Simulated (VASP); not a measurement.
The system is SrTe.

```xyz
4
Lattice="5.6771 0.0000 0.0000 -2.8386 4.9165 0.0000 0.0000 0.0000 6.6418" Properties=species:S:1:pos:R:3 pbc="T T T"
Sr    0.0000    3.2777   -0.4151
Sr    2.8386    1.6388    2.9058
Te    0.0000    3.2777    2.9058
Te    2.8386    1.6388    6.2267
```

The cell was built by a generator and needn't be a form met in nature.

Base run:

| Item | Value |
| --- | --- |
| Program | VASP 6.6.1 |
| Functional | PBE |
| Potentials or basis | VASP PAW PBE potentials, release 64 (Sr_sv, Te) |
| Cutoff | 520 eV |
| k mesh | 4 × 4 × 4 |
| Occupations | gaussian, width 0.01 eV |
| Spin | no spin polarisation |

Its results: band gap on the k mesh 2.27 eV, direct; pressure 0.3 GPa.

Question: The run is repeated on the same cell with these changes: k mesh from 4 × 4 × 4 to 6 × 6 × 4; further incar settings from ALGO = Normal; EDIFF = 1e-07; NBANDS = 24 to ALGO = Normal; EDIFF = 1e-06; NBANDS = 24. What comes out?

Answer: Band gap on the k mesh 2.13 eV, indirect (least direct gap 2.27 eV); pressure 0.3 GPa.

Caveats: spin-orbit coupling is left out, which moves the levels of the heavy elements.

A k mesh can miss the band edges.

Cost: of two timed runs behind this (PBE single point; inputs of 4 atoms), the shorter took 74 s of wall time and the longer 1.8 min, on one MPI rank of Intel Xeon Platinum 8375C (Ice Lake). Launch command: `mpirun -np 1 vasp_std > vasp.out`. The hosts were shared with other jobs.
